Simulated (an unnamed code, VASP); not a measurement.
# Cross-check of SiGe2 between VASP and the unnamed code, part 2 of 2

Aim: how closely do two programs agree when they are given the same cell, functional and k mesh? The cell is generated by rule, not measured, and may not be a known phase. The cell is taken from a series of runs on this material, whose earlier steps may have relaxed, scaled, displaced or heated it; both programs get it as it stands.

VASP 6.6.1 and the unnamed code.

So far. Step 2 (unnamed code: single point, r2SCAN): The run ends at a pressure of -0.08 GPa, with forces up to 0.32 eV/Å.

### 3. VASP: single point, r2SCAN (continued)

Level of this step: r2SCAN; plane waves and PAW (Si, Ge_d); invented cell (VASP).

Numbers of over 12 decimals in the logs are rounded to 6 here.

OUTCAR, selected parts (step 3):

```text
ion  position               nearest neighbor table
   1  0.000  0.503  0.500-   6 2.28   8 2.29  12 2.29  10 2.30
   2  0.000  0.997  0.000-   9 2.28   7 2.29  11 2.29   5 2.30
   3  0.500  0.247  0.750-   5 2.28   7 2.29  11 2.29   9 2.30
   4  0.500  0.753  0.250-  10 2.28   8 2.29  12 2.29   6 2.30
   5  0.245  0.128  0.877-   3 2.28   2 2.30
   6  0.255  0.622  0.373-   1 2.28   4 2.30
   7  0.750  0.130  0.875-   2 2.29   3 2.29
   8  0.750  0.620  0.375-   1 2.29   4 2.29
   9  0.255  0.623  0.873-   2 2.28   3 2.30
  10  0.245  0.127  0.377-   4 2.28   1 2.30
  11  0.750  0.130  0.375-   2 2.29   3 2.29
  12  0.750  0.620  0.875-   1 2.29   4 2.29

  LATTYP: Found a face centered cubic cell.
 ALAT       =    10.5760448696

 Subroutine GETGRP returns: Found  8 space group operations
 (whereof  2 operations were pure point group operations)

The static configuration has the point symmetry C_1h.
 The point group associated with its full space group is D_2h.

 Found     95 irreducible k-points:

   k-points           NKPTS =     95   k-points in BZ     NKDIM =     95   number of bands    NBANDS=     79

   dimension x,y,z NGX =    60 NGY =   60 NGZ =   60
   dimension x,y,z NGXF=   120 NGYF=  120 NGZF=  120

   ENCUT  =  550.0 eV  40.42 Ry    6.36 a.u.  14.30 14.30 14.30*2*pi/ulx,y,z

   NELECT =     128.0000    total number of electrons

 k-points in reciprocal lattice and weights: Automatic mesh
   0.00000000  0.00000000  0.00000000       0.002
   0.12500000  0.00000000  0.00000000       0.004
   0.12500000  0.12500000  0.12500000       0.008
   0.25000000  0.00000000  0.00000000       0.004
   0.25000000  0.25000000  0.25000000       0.008
   0.37500000  0.00000000  0.00000000       0.004
   0.37500000  0.37500000  0.37500000       0.008
   0.50000000  0.00000000  0.00000000       0.002
   0.50000000  0.50000000  0.50000000       0.004
[...]
-0.25000000  0.25000000  0.25000000       0.008
   0.25000000  0.50000000  0.50000000       0.004

 average (electrostatic) potential at core
       1 -89.1551       2 -89.1551       3 -89.1551       4 -89.1551       5 -80.4359
       6 -80.4359       7 -80.4363       8 -80.4363       9 -80.4359      10 -80.4359
      11 -80.4363      12 -80.4363

 E-fermi :   4.1624

 k-point     1 :       0.0000    0.0000    0.0000
  band No.  band energies     occupation
    ...
     58       1.2304      2.00000
     59       2.5056      2.00000
     60       3.4724      2.00001
     61       3.4756      2.00001
     62       3.4927      2.00002
     63       4.3583     -0.04573
     64       5.1308     -0.00000
     65       5.1352     -0.00000
     66       5.1373     -0.00000
     67       5.7725     -0.00000
    ...

 k-point     2 :       0.1250    0.0000    0.0000
  band No.  band energies     occupation
    ...
     58       1.4231      2.00000
     59       2.6973      2.00000
     60       2.9536      2.00000
     61       3.3256      2.00000
     62       3.3689      2.00000
     63       4.7053     -0.00084
     64       4.7130     -0.00069
     65       4.7698     -0.00015
     66       5.1626     -0.00000
     67       5.3269     -0.00000
    ...

 k-point     3 :       0.1250    0.1250    0.1250
  band No.  band energies     occupation
    ...
     58       1.4205      2.00000
     59       2.6755      2.00000
     60       2.9971      2.00000
     61       3.3223      2.00000
     62       3.3496      2.00000
     63       4.7054     -0.00084
     64       4.7125     -0.00070
     65       4.7747     -0.00013
     66       5.1635     -0.00000
     67       5.3204     -0.00000
    ...

  Total       -0.2249600     -0.1569865     -0.2249600     -0.0000000     -0.0000000      0.0162404
  in kB       -1.2187257     -0.8504778     -1.2187257     -0.0000000     -0.0000000      0.0879825
  external PRESSURE =      -1.0959764 kB  Pullay stress =       0.0000000 kB

  energy-cutoff  :      550.00
  volume of cell :      295.74
      direct lattice vectors                 reciprocal lattice vectors
     5.288022435  5.288022435  0.000000000     0.000000000  0.189106611  0.000000000
     5.288022435  0.000000000  5.288022435     0.094553305 -0.094553305  0.094553305
     5.288022435  0.000000000 -5.288022435     0.094553305 -0.094553305 -0.094553305

 POSITION                                       TOTAL-FORCE (eV/Angst)
 -----------------------------------------------------------------------------------
      5.30371      0.00000      0.01569         0.044908     -0.002868      0.044908
      5.27233      0.00000      5.27233        -0.044908     -0.002868     -0.044908
      7.91635      2.64401     -2.65970        -0.044908      0.002868     -0.044908
      7.94772      2.64401      2.65970         0.044908      0.002868      0.044908
      6.61335      1.29704     -3.96270         0.020866     -0.210471      0.020866
      6.60671      1.34697      1.31868        -0.020866      0.210471     -0.020866
      9.28232      3.96602     -3.93773         0.221644     -0.000000      0.221644
      9.22575      3.96602      1.29372        -0.221644     -0.000000     -0.221644
      9.25736      1.34697     -1.31868         0.020866      0.210471      0.020866
      3.96270      1.29704     -1.32533        -0.020866     -0.210471     -0.020866
      6.63831      3.96602     -1.29372         0.221644     -0.000000      0.221644
     11.86977      3.96602     -1.35029        -0.221644     -0.000000     -0.221644
 -----------------------------------------------------------------------------------
    total drift:                               -0.000001      0.000000     -0.000001

  FREE ENERGIE OF THE ION-ELECTRON SYSTEM (eV)
  ---------------------------------------------------
  free  energy   TOTEN  =      -133.5373993982 eV

  energy  without entropy=     -133.5273885370  energy(sigma->0) =     -133.53406244

 total charge
# of ion       s       p       d       tot
------------------------------------------
    1        0.782   0.876   0.000   1.658
    2        0.782   0.876   0.000   1.658
    3        0.782   0.876   0.000   1.658
    4        0.782   0.876   0.000   1.658
    5        1.182   1.120   9.995  12.297
    6        1.182   1.120   9.995  12.297
    7        1.183   1.119   9.995  12.296
    8        1.183   1.119   9.995  12.296
    9        1.182   1.120   9.995  12.297
   10        1.182   1.120   9.995  12.297
   11        1.183   1.119   9.995  12.296
   12        1.183   1.119   9.995  12.296
--------------------------------------------------
tot         12.588  12.456  79.960 105.004

[... 3 further parts left out ...]
```

The run ends at a pressure of -0.11 GPa, with forces up to 0.31 eV/Å.

### 4. Differences

Known differences besides the potentials themselves: VASP keeps PBE cores, the unnamed code makes them for the functional; the cutoff is 500 eV in the unnamed code and 550 eV in VASP. Total energies have different zeros and are not compared.

Compared:

| quantity | unnamed code | VASP | difference |
| --- | --- | --- | --- |
| pressure (GPa) | -0.08 | -0.11 | +0.03 |

Forces on 8 of the 12 atoms, those with the largest forces and the largest differences (eV/Å; atoms numbered as in POSCAR):

| atom | unnamed code x, y, z | VASP x, y, z |
| --- | --- | --- |
| Ge5 | 0.020, -0.207, 0.020 | 0.021, -0.210, 0.021 |
| Ge6 | -0.020, 0.207, -0.020 | -0.021, 0.210, -0.021 |
| Ge7 | 0.224, 0.000, 0.224 | 0.222, 0.000, 0.222 |
| Ge8 | -0.224, 0.000, -0.224 | -0.222, 0.000, -0.222 |
| Ge9 | 0.020, 0.207, 0.020 | 0.021, 0.210, 0.021 |
| Ge10 | -0.020, -0.207, -0.020 | -0.021, -0.210, -0.021 |
| Ge11 | 0.224, 0.000, 0.224 | 0.222, 0.000, 0.222 |
| Ge12 | -0.224, 0.000, -0.224 | -0.222, 0.000, -0.222 |

The forces differ by 1.7 meV/Å r.m.s., which is 1.3 % of the r.m.s. force of 0.128 eV/Å (both taken over all components).

### 5. Summary of results

```
r.m.s. force difference (single point, r2SCAN) : 1.7 meV/Å
```

In words: The r.m.s. force difference is 1.7 meV/Å (single point, r2SCAN), within the 12 meV/Å picked in this series as the mark of a large difference. How closely two codes agree says nothing of how well the functional describes the real material.

Measured cost of the runs behind these results (SCF, r2SCAN, SiGe2, 12 atoms, k-mesh 8×8×8), on shared hosts:

| program | cutoff | hardware | wall time |
| --- | --- | --- | --- |
| VASP | 550 eV | 2 MPI ranks of AMD EPYC 9R45 (Zen 5) | not given |
| unnamed code | 500 eV | 8 threads of Arm Neoverse N1 | 76 s |

[Lines on the potential files, build, host, timing and source positions are cut from VASP's logs without a mark.]

[Logs are printed without paths, hosts, clocks, repeated set-up lines and the standing remarks that a program may print on its own settings, such as how far it seeks lower states.]

[Hosts, paths, dates, database ids (printed as entryN), source tags and the programs' standing remarks are cut or masked in the printed files.]

[VASP runs that did not converge can be left out without a line of their own.]
